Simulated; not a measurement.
# Te2Os: levels along high-symmetry lines

```yaml
crystal:
  lattice:
    - [0.00000, 3.27012, 3.27012]
    - [3.27012, 0.00000, 3.27012]
    - [3.27012, 3.27012, 0.00000]
  atoms:
    - { symbol: Os, position: [0.00000, 0.00000, 0.00000] }
    - { symbol: Te, position: [0.25000, 0.25000, 0.25000] }
    - { symbol: Te, position: [0.75000, 0.75000, 0.75000] }
```

Atom numbers follow the list: Os1, Te2, Te3.

The structure comes from a relaxation in the same program, started in the fluorite type, and has space group Fm-3m. Whether it is a known phase or the ground state wasn't checked.

Spin–orbit coupling is left out, though it moves levels of the heavy atoms by tenths of an eV or more.

All numbers below come from DFT, PBE, all-electron LAPW, scalar-relativistic.

Sampling and basis: a Γ-centred 10×10×10 k mesh, Fermi–Dirac smearing of 0.08 eV, basis error target 1 meV/atom, no spin polarisation.

Points in fractions of the reciprocal vectors of this cell: Γ (0, 0, 0), X (0.5, 0, 0.5), U (0.625, 0.25, 0.625), K (0.375, 0.375, 0.75), L (0.5, 0.5, 0.5), W (0.5, 0.25, 0.75). The path joins them by straight lines in the order Γ–X–U–K–Γ–L–W–X; legs that retrace an earlier one aren't tabulated. Energies are in eV from the Fermi level.

Metal or insulator at this level of theory?

No gap opens: metallic or semimetallic.

Tabulate bands 41 to 47, counted from the lowest band of the run, along the path.


| k (1/Å) | point | band 41 | band 42 | band 43 | band 44 | band 45 | band 46 | band 47 |
| --- | --- | --- | --- | --- | --- | --- | --- | --- |
| 0.00 | Γ | -2.24 | -0.42 | -0.42 | -0.42 | 1.93 | 1.93 | 1.93 |
| 0.14 |  | -2.22 | -0.74 | -0.53 | -0.53 | 1.50 | 1.50 | 1.94 |
| 0.27 |  | -2.16 | -1.25 | -0.90 | -0.90 | 1.30 | 1.30 | 1.96 |
| 0.41 |  | -2.07 | -1.68 | -1.49 | -1.49 | 1.51 | 1.51 | 1.98 |
| 0.55 |  | -2.10 | -2.10 | -2.05 | -1.97 | 1.95 | 1.95 | 2.01 |
| 0.69 |  | -2.61 | -2.35 | -1.87 | -1.49 | 2.04 | 2.22 | 2.47 |
| 0.82 |  | -2.96 | -2.53 | -1.80 | -0.62 | 2.06 | 2.33 | 2.92 |
| 0.96 | X | -3.09 | -2.60 | -1.78 | -0.28 | 2.07 | 2.38 | 3.10 |
| 1.01 |  | -3.09 | -2.57 | -1.77 | -0.27 | 2.05 | 2.38 | 3.07 |
| 1.06 |  | -3.08 | -2.49 | -1.76 | -0.26 | 1.97 | 2.41 | 2.97 |
| 1.11 |  | -3.06 | -2.38 | -1.74 | -0.24 | 1.82 | 2.44 | 2.83 |
| 1.15 |  | -3.04 | -2.25 | -1.72 | -0.21 | 1.60 | 2.50 | 2.68 |
| 1.20 |  | -3.01 | -2.11 | -1.69 | -0.16 | 1.31 | 2.52 | 2.58 |
| 1.25 |  | -2.98 | -2.00 | -1.65 | -0.10 | 0.98 | 2.37 | 2.69 |
| 1.30 | U | -2.93 | -1.91 | -1.60 | -0.03 | 0.62 | 2.23 | 2.79 |
| 1.38 |  | -2.92 | -1.89 | -1.55 | -0.03 | 0.48 | 2.02 | 2.87 |
| 1.47 |  | -2.93 | -1.88 | -1.47 | -0.11 | 0.44 | 1.79 | 2.96 |
| 1.55 |  | -2.95 | -1.88 | -1.41 | -0.18 | 0.44 | 1.66 | 3.02 |
| 1.64 |  | -2.95 | -1.88 | -1.41 | -0.18 | 0.44 | 1.66 | 3.02 |
| 1.72 |  | -2.93 | -1.88 | -1.47 | -0.11 | 0.44 | 1.79 | 2.96 |
| 1.80 |  | -2.92 | -1.89 | -1.55 | -0.03 | 0.48 | 2.02 | 2.87 |
| 1.89 | K | -2.93 | -1.91 | -1.60 | -0.03 | 0.62 | 2.23 | 2.79 |
| 2.03 |  | -2.73 | -1.83 | -1.42 | -0.52 | 0.18 | 1.93 | 2.67 |
| 2.18 |  | -2.42 | -1.95 | -1.69 | -1.18 | 0.31 | 1.78 | 2.37 |
| 2.33 |  | -2.85 | -2.08 | -1.98 | -0.90 | 0.40 | 1.76 | 1.93 |
| 2.47 |  | -3.51 | -2.08 | -1.46 | -0.63 | 0.56 | 1.52 | 1.80 |
| 2.62 |  | -2.68 | -1.78 | -0.92 | -0.43 | 0.87 | 1.30 | 1.86 |
| 2.76 |  | -2.31 | -0.93 | -0.54 | -0.39 | 1.39 | 1.48 | 1.91 |
| 2.91 | Γ | -2.24 | -0.42 | -0.42 | -0.42 | 1.93 | 1.93 | 1.93 |
| 3.03 |  | -2.33 | -0.81 | -0.43 | -0.43 | 1.43 | 1.77 | 1.77 |
| 3.15 |  | -2.56 | -1.67 | -0.54 | -0.54 | 0.87 | 1.62 | 1.62 |
| 3.26 |  | -2.82 | -2.59 | -0.83 | -0.83 | 0.43 | 1.65 | 1.65 |
| 3.38 |  | -3.05 | -3.05 | -1.22 | -1.22 | 0.11 | 1.76 | 1.76 |
| 3.50 |  | -3.21 | -3.21 | -1.62 | -1.62 | -0.08 | 1.88 | 1.88 |
| 3.62 |  | -3.30 | -3.00 | -1.92 | -1.92 | -0.15 | 1.96 | 1.96 |
| 3.74 | L | -3.32 | -2.89 | -2.04 | -2.04 | -0.16 | 1.99 | 1.99 |
| 3.84 |  | -3.19 | -2.71 | -1.98 | -1.97 | -0.09 | 1.97 | 1.98 |
| 3.93 |  | -3.01 | -2.28 | -1.85 | -1.80 | 0.12 | 1.91 | 1.97 |
| 4.03 |  | -2.92 | -1.82 | -1.76 | -1.48 | 0.36 | 1.83 | 2.07 |
| 4.13 |  | -2.90 | -1.77 | -1.57 | -0.92 | 0.48 | 1.75 | 2.43 |
| 4.22 |  | -2.93 | -1.86 | -1.43 | -0.33 | 0.45 | 1.66 | 2.94 |
| 4.32 |  | -3.00 | -1.94 | -1.35 | 0.17 | 0.40 | 1.56 | 3.09 |
| 4.42 | W | -3.05 | -1.98 | -1.32 | 0.38 | 0.38 | 1.49 | 3.08 |
| 4.49 |  | -3.05 | -1.99 | -1.36 | 0.15 | 0.68 | 1.51 | 2.99 |
| 4.56 |  | -3.06 | -2.02 | -1.46 | -0.01 | 1.05 | 1.57 | 2.81 |
| 4.62 |  | -3.06 | -2.10 | -1.59 | -0.12 | 1.50 | 1.67 | 2.64 |
| 4.69 |  | -3.07 | -2.24 | -1.69 | -0.20 | 1.79 | 2.00 | 2.52 |
| 4.76 |  | -3.08 | -2.41 | -1.74 | -0.24 | 1.92 | 2.44 | 2.51 |
| 4.83 |  | -3.09 | -2.54 | -1.77 | -0.27 | 2.03 | 2.39 | 2.93 |
| 4.90 | X | -3.09 | -2.60 | -1.78 | -0.28 | 2.07 | 2.38 | 3.10 |

Time and hardware: the run behind this (3 atoms in its input) took 83 s of wall time on one thread (processor not recorded). Command: `dft run input.yaml --threads 1 --pin off --max-ram 3072MiB --backend cpu --events-out ev --progress --plain --runs-dir out`. The program was a development build.
